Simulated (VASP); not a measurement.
VASP run on BaO

System: BaO (rock salt type, first atom moved by 0.06 Å along [111]), 2 atoms in the cell.

VASP input. INCAR
```
ISMEAR = -1
SIGMA = 0.05
ISIF = 2
LHFCALC = .TRUE.
GGA = PE
HFSCREEN = 0.20787
NBANDS = 12
LASPH = .TRUE.
LMAXMIX = 4
NELM = 60
LREAL = .FALSE.
EDIFF = 1E-5
ALGO = Normal
PREC = Normal
PRECFOCK = Fast
ISTART = 1
```

KPOINTS
```
mesh
0
Gamma
4 4 4
0 0 0
```

POSCAR
```
BaO
1.0
     0.000000    2.795000    2.795000
     2.795000    0.000000    2.795000
     2.795000    2.795000    0.000000
Ba O
1 1
Direct
  0.006197 0.006197 0.006197
  0.500000 0.500000 0.500000
```

Potentials (PBE.64), in the order of POSCAR: Ba_sv O

The WAVECAR comes from an earlier, cheaper step on the same cell.

Results

```yaml
Plane-wave_cutoff_used: 400 eV
Pressure: -2.85 GPa
Free_energy_TOTEN: -13.8833 eV
Energy_σ→0: -13.8833 eV
Smearing_term_TS: 0.0 meV/atom
Gap_on_the_mesh: 3.36 eV
Valence_electrons: 16
Irreducible_k-points: 13
Command: vasp_std
Hardware: 1 core of an Intel Xeon Platinum 8488C, shared host
Wall_time: about 55 s (this step alone, after a cheaper pre-step)
Peak_memory: 0.23 GiB
```

```tsv
atom	Fx (eV/Å)	Fy (eV/Å)	Fz (eV/Å)
Ba1	-0.020	-0.020	-0.020
O2	0.020	0.020	0.020
```

Stress tensor in GPa, compression positive:
```
-2.85  0.00  0.00
 0.00 -2.85  0.00
 0.00  0.00 -2.85
```

VASP prints the stress at a fixed plane-wave basis, so it holds the Pulay stress of this cutoff.

A gap read on the mesh is an upper bound of this method's gap, since the mesh can miss a band edge. The k-mesh is modest, so these values aren't fully converged in k. Spin–orbit coupling is left out; with heavy elements it can shift the gap and split levels by tenths of an eV. At or near VASP's default cutoff a basis error can pull the printed pressure down, by about 1 GPa or less for soft potentials and by 10 GPa or more for hard ones such as O, N and F, so even its sign can be wrong. Potentials made with PBE were used with another functional.
